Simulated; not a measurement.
SnS: frozen-core PAW against all-electron methods

```yaml
crystal:
  lattice:
    - [0.00000, 3.26134, 3.26134]
    - [3.26134, 0.00000, 3.26134]
    - [3.26134, 3.26134, 0.00000]
  atoms:
    - { symbol: Sn, position: [0.00000, 0.00000, 0.00000] }
    - { symbol: S, position: [0.25000, 0.25000, 0.25000] }
```

Atoms are numbered in the order listed.

The structure comes from a relaxation in the same program, started in the zincblende type, and has space group F-43m. Whether it is a known phase or the ground state wasn't checked.

Spin–orbit coupling is left out, though it moves levels of the heavy atoms by tenths of an eV or more.

All numbers are computed: DFT, PBE, PAW with the program's default frozen-core files, scalar-relativistic; DFT, PBE, all-electron PAW with datasets made for the crystal, scalar-relativistic; DFT, PBE, all-electron LAPW, scalar-relativistic.

For PAW: a Γ-centred 10×10×10 k mesh, Fermi–Dirac smearing of 0.08 eV, cutoff 420 eV, no spin polarisation. The crystal-made all-electron datasets (AE datasets) take a cutoff of 240 eV at this cell. LAPW targets a basis error of 0.5 meV/atom. The runs share mesh, smearing and spin set-up. Plane-wave (PAW) pressures include the program's estimate of the Pulay term.

Stress and pressure are positive in compression.

Levels count from the top of the valence band.

```json
{"quantity": "pressure (GPa)", "PAW": "0.03", "AE datasets": "0.03", "LAPW": "0.03"}
{"quantity": "band gap (eV)", "PAW": "0.168", "AE datasets": "0.168", "LAPW": "0.168"}
{"quantity": "highest filled level at U (eV)", "PAW": "-0.442", "AE datasets": "-0.442", "LAPW": "-0.442"}
{"quantity": "lowest empty level at U (eV)", "PAW": "1.304", "AE datasets": "1.304", "LAPW": "1.304"}
{"quantity": "highest filled level at X (eV)", "PAW": "-0.569", "AE datasets": "-0.569", "LAPW": "-0.569"}
{"quantity": "lowest empty level at X (eV)", "PAW": "0.168", "AE datasets": "0.168", "LAPW": "0.168"}
```

Cost: 3 timed runs behind this (inputs of 2 atoms) took 16 to 26 s of wall time each, on one thread (processor not recorded). The program was a development build.
